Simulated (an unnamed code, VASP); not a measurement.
# Co in VASP and in the unnamed code

```
Co
1.0
    -1.39438    1.39438    1.39438
     1.39438   -1.39438    1.39438
     1.39438    1.39438   -1.39438
Co
1
Direct
  0.00000 0.00000 0.00000
```

Alike in both runs: functional RPBE; k mesh 16 × 16 × 16; occupations fermi-dirac, width 0.1 eV; no spin polarisation.

The unnamed code relaxed the structure, and its values are those at the end. VASP's run is a single point on that final structure, the one shown.

|  | VASP | unnamed code |
| --- | --- | --- |
| version | VASP 6.6.1 | unnamed code |
| potentials or method | VASP PAW PBE potentials, release 64 (Co) | plane waves (420 eV) with PAW, scalar-relativistic |
| plane-wave cutoff (eV) | 520 | 420 |
| valence electrons in the cell | 9 | 17 |

The unnamed code gave:

- pressure (GPa): 0.0

Q: Estimate VASP's values.

A: Pressure (GPa): -0.5.

The functional is the same, so the differences come from potentials, cutoffs and numerics. The two sets of potentials don't hold the same shells in valence.

Caveats: the PAW data sets were made with another functional, which shifts forces and pressure a little (VASP); the run has no spin polarisation. Spin polarisation is off, so any magnetic state and its effect on volume and gap are missing.

How long it took:

|  | VASP | unnamed code |
| --- | --- | --- |
| wall time | not given | 4.9 s |
| run on | 1 core | 2 threads |
| processor | Intel Xeon Platinum 8259CL (Skylake/Cascade Lake) | Arm Neoverse V1 |
| launch command | `mpirun -np 1 vasp_std > vasp.out` | `dft run input.yaml --threads 2 --pin off --max-ram 5120MiB --backend cpu --events-out ev --progress --plain --runs-dir out` |

Each time is that of a single run on a shared host, so it is rough. The unnamed code's time covers its whole relaxation, of 5 steps. The unnamed code was a development build. These times show the scale of the cost.
